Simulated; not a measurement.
Computed with DFT PBE, scalar-relativistic, plane waves, PAW. Settings: cutoff 420 eV, Γ-centred meshes spaced at most about 0.3 Å⁻¹, and about 0.25 Å⁻¹ or finer for metals (2π included), Gaussian smearing. No spin polarisation.

Temperature and zero-point effects are left out.

Two forms of SiB5C were relaxed alike.

1. Space group C2/m (No. 12), monoclinic, a = 8.657 Å, b = 6.199 Å, c = 5.006 Å, β = 112.6°. Si is surrounded by 3 B at 1.96–1.97 Å and 1 Si at 2.28 Å; around B on a site of symmetry 1 lie 4 B at 1.76–1.80 Å, 1 B at 1.91 Å and 1 C at 1.92 Å; around B on a site of symmetry m lie 1 C at 1.73 Å, 4 B at 1.75–1.76 Å and 1 Si at 1.97 Å; around B on a second site of symmetry 1 lie 1 C at 1.71 Å, 4 B at 1.75–1.80 Å and 1 Si at 1.96 Å; C is surrounded by 1 C at 1.63 Å, 3 B at 1.71–1.73 Å and 2 B at 1.92 Å.

2. Space group C2/m (No. 12), monoclinic, a = 9.082 Å, b = 5.721 Å, c = 5.951 Å, β = 124.6°. Si is surrounded by 5 B at 2.01–2.02 Å and 1 Si at 2.20 Å; B on a site of symmetry 1 is surrounded by 3 B at 1.74–1.83 Å, 2 B at 1.94–1.98 Å and 1 Si at 2.01 Å; B on a site of symmetry m is surrounded by 1 C at 1.56 Å, 2 B at 1.83 Å, 2 B at 1.94 Å and 1 Si at 2.01 Å; around B on a second site of symmetry 1 lie 1 C at 1.56 Å, 2 B at 1.79 Å, 2 B at 1.94–1.98 Å and 1 Si at 2.02 Å; C has 3 B at 1.56 Å.

**Question.** Which form is favoured at zero pressure, and by what margin per atom?

**Answer.** Cell 2 is lower, by 12 meV/atom. Cell 1 has space group C2/m (No. 12), 8.9 Å³/atom and a gap of 1.44 eV on its mesh; cell 2 has space group C2/m (No. 12), 9.1 Å³/atom and no gap. Counting B or Si atoms around C (for each partner element, those within 1.25 times its shortest distance or 1.15 times the sum of covalent radii, where it is the nearest in units of that sum or under 1.3), cell 1 has C 5 and cell 2 has C 3. Cell 1 holds Si–Si pairs (shortest 2.28 Å), B–B nets (shortest 1.75 Å) and C–C pairs (shortest 1.63 Å); cell 2 holds Si–Si pairs (shortest 2.20 Å) and B–B nets (shortest 1.74 Å). Even the lower one lies +0.16 eV/atom against the reference forms of the elements (uncorrected), so neither is stable at this level. Both come from invented guesses. The lowest form computed isn't among them: it has space group C2/m (No. 12), 8.9 Å³/atom and lies 139 meV/atom below the best shown.

The k mesh leaves some 4 meV/atom of noise in the energy of each metallic cell. Kohn–Sham gaps at this level usually fall short of measured ones. Cells relaxed within their symmetry can be saddle points. Some candidate types were left out of the draw beforehand, so a known form may be missing.
